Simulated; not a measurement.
The elements of this relaxed trial crystal are hidden behind letters.

```
lattice vectors (Å)
   5.5085    0.0000    0.0000
  -2.7543    4.7705    0.0000
   0.0000    0.0000    5.5797
fractional positions
X 0.0000 0.0000 0.5000
X 0.3333 0.6667 0.5000
X 0.0000 0.0000 0.0000
Z 0.3333 0.6667 0.0000
Z 0.6667 0.3333 0.0000
Q 0.6667 0.3333 0.5000
```

Theory: DFT PBE, scalar-relativistic, plane waves, PAW. Settings of the last relaxation (6-atom cell): 420 eV, 12×12×8 k points, Gaussian smearing of 0.10 eV, no spin polarisation.

- Space group: P-6m2 (No. 187)
- Conventional cell: a = 5.509 Å, c = 5.580 Å
- Volume per atom: 24.44 Å³
- Density: 6.89 g/cm³
- Formation energy: +0.22 eV/atom
- Gap on the 12×12×8 mesh of the 6-atom cell: 0 eV (a metal)

Energies are uncorrected and count from the elements' standard states at the same level.

Task: X is a d-block element of period 5, Z is a p-block element of period 5 and Q is a p-block element of period 2. Which elements are they?

Result: X = Cd, Z = Te, Q = O, so the formula is Cd3Te2O. Density times volume gives a mean mass of 6.89 × 24.44/1.6605 = 101.4 u per atom, and this set has 101.4 u. Around Cd on its first site lie 2 Cd at 2.79 Å, 3 Cd at 3.18 Å and 3 O at 3.18 Å; around Te on its first site lie 2 Cd at 2.79 Å, 3 Te at 3.18 Å and 3 Cd at 3.18 Å; O has 2 Te at 2.79 Å and 6 Cd at 3.18 Å; 3 more sites not described. Other sets within the hints have nearly the same mass, so mass alone doesn't settle it; this one was computed.

These runs have no spin–orbit coupling, which can matter for Te. A structure relaxed within its symmetry needn't be a true minimum. Another cell of Cd3Te2O relaxed alike, in P-3m1, lies 0.55 eV/atom lower, so this cell isn't the stable form at this level.

Wall-clock times with 6 atoms in the input, where recorded: PBE single point, 9.2 s; PBE cell relaxation (4 runs), 49 s to 6.8 min each. They ran on one thread of Arm Neoverse V2. Launch command: `dft run input.yaml --threads 1 --pin off --max-ram 2560MiB --backend cpu --events-out ev --progress --plain --runs-dir out`. This isn't a like-for-like benchmark. The hosts were shared, and the program was a development build.
